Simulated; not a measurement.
Wanted: the native input for a run.

```
Task                : relaxation of cell and atoms
Functional          : RPBE
Dispersion          : D3(BJ)
Potentials or basis : built-in PAW
Cutoff              : 420 eV (not typed: the program's choice for these potentials)
k mesh              : 12 × 8 × 6
Occupations         : fermi-dirac, width 0.05 eV
Spin                : no spin polarisation
```

Crystal: BAs.

```
B As
1.0
     2.12755    0.00000    0.00000
     0.00000    3.17406    0.00000
     0.00000    0.00000    4.95098
B As
1 1
Direct
  0.00000 0.50000 0.00000
  0.50000 0.50000 0.50000
```

The cell was built by a generator and needn't be a form met in nature.

One way to write it, as run:

input.yaml

```yaml
crystal:
  lattice:
    - [2.12754933, 0.0, 0.0]
    - [0.0, 3.17406294, 0.0]
    - [0.0, 0.0, 4.95098018]
  atoms:
    - { symbol: B, position: [0.0, 0.5, 0.0] }
    - { symbol: As, position: [0.5, 0.5, 0.5] }
hamiltonian:
  xc: rpbe
  pseudopotentials: { kind: paw }
  dispersion: d3bj
kpoints:
  mp_grid: { grid: [12, 8, 6] }
scf:
  occupations: { method: fermi_dirac, width: 0.05 }
output:
  forces: true
  stress: true
  eigenvalues: true
relax:
  f_tol: 0.01
  max_steps: 40
  cell: { stress_tol: 0.05 }
```

Potentials or basis: built-in PAW.

The run is started by

```sh
$ dft run input.yaml --threads 2 --pin off --max-ram 5632MiB --backend cpu --events-out ev --progress --plain --runs-dir out
```

It gave:

* Relaxed volume: 13.66 Å³/atom
* Relaxed cell: a = 2.506 Å, b = 2.401 Å, c = 4.542 Å, α = 90.00°, β = 90.00°, γ = 90.00°
* Space group after relaxing (to 0.05 Å): Pmmm (No. 47)
* Energy gained by relaxing: 948.6 meV/atom
* Ionic steps: 16
* Pressure after relaxing: 0.0 GPa
* Band gap on the k mesh: none (metal or under the smearing width)

Caveat: the volume moved by over 15 %; the plane-wave basis is chosen anew once the cell has moved, so the energies of steps on either side of that aren't comparable; the PAW data sets come from PBE, with cores solved anew for the run's functional, which leaves a small shift of forces and pressure.

It took 28 s on 2 threads of Arm Neoverse V2, on a shared host, peak memory 0.35 GiB.
